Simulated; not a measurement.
Structure: an ordered 8-atom cell of Ga4AsN3 on the zincblende lattice (P-4m2), at its r2SCAN minimum. Space group P-4m2 (No. 115), tetragonal; conventional cell a = 3.404 Å, c = 9.464 Å, 13.71 Å³ an atom. N is surrounded by 4 Ga at 1.99–2.01 Å; Ga is surrounded by 4 N at 1.99 Å; N is surrounded by 4 Ga at 1.99 Å; Ga is surrounded by 2 N at 2.01 Å and 2 As at 2.33 Å; As is surrounded by 4 Ga at 2.33 Å.

```xyz
8
Lattice="3.4037 0.0000 0.0000 0.0000 3.4037 0.0000 0.0000 0.0000 9.4641" Properties=species:S:1:pos:R:3 pbc="T T T"
N     0.0000    0.0000    2.0657
Ga    0.0000    1.7018    1.0318
N     1.7018    1.7018    0.0000
Ga    1.7018    0.0000    8.4323
N     0.0000    0.0000    7.3984
Ga    0.0000    1.7018    6.3304
As    1.7018    1.7018    4.7321
Ga    1.7018    0.0000    3.1337
```

The questions ask for values computed with a plane-wave code on this geometry. Values at 0 K without nuclear motion; no magnetic order is allowed, and the phase may be a hypothetical one.

Given (8×8×4 mesh): With PBE the bands overlap by 0.56 eV (counted from 1, band 41 peaks at X and band 42 bottoms out at M–Γ (0.90 of the way from M)): no gap.

(1) How does the gap change from PBE to PBE+SOC (8×8×4)?

(2) What does r2SCAN give for the gap (8×8×4 mesh)?

(3) What do these levels agree on?

Results:

(1) With PBE+SOC the bands overlap by 0.55 eV (counted from 1, band 82 peaks at X and band 83 bottoms out at M–Γ (0.90 of the way from M)): no gap.

(2) r2SCAN gives no gap: the lowest nominally empty band dips 0.51 eV below the top of the last filled one (its bottom at Γ, the top at X), so the cell is a metal or semimetal at this level.

(3) No level opens a gap, but no hybrid is among them, and semilocal functionals can close a real gap.

Only the levels marked +SOC include spin-orbit coupling.

Cost: 5 timed runs behind this (inputs of 8 atoms) took 13 to 63 s of wall time each (median 53 s), on 4 threads of Arm Neoverse V2. Among them: PBE band structure, 13 s; r2SCAN single point, 18 s; r2SCAN relaxation, 53 s; PBE relaxation, 63 s. Launch command: `dft run input.yaml --threads 4 --pin off --max-ram 6451MiB --backend cpu --events-out ev --progress --plain --runs-dir out`. This isn't a like-for-like benchmark. The hosts were shared, and the program was a development build.
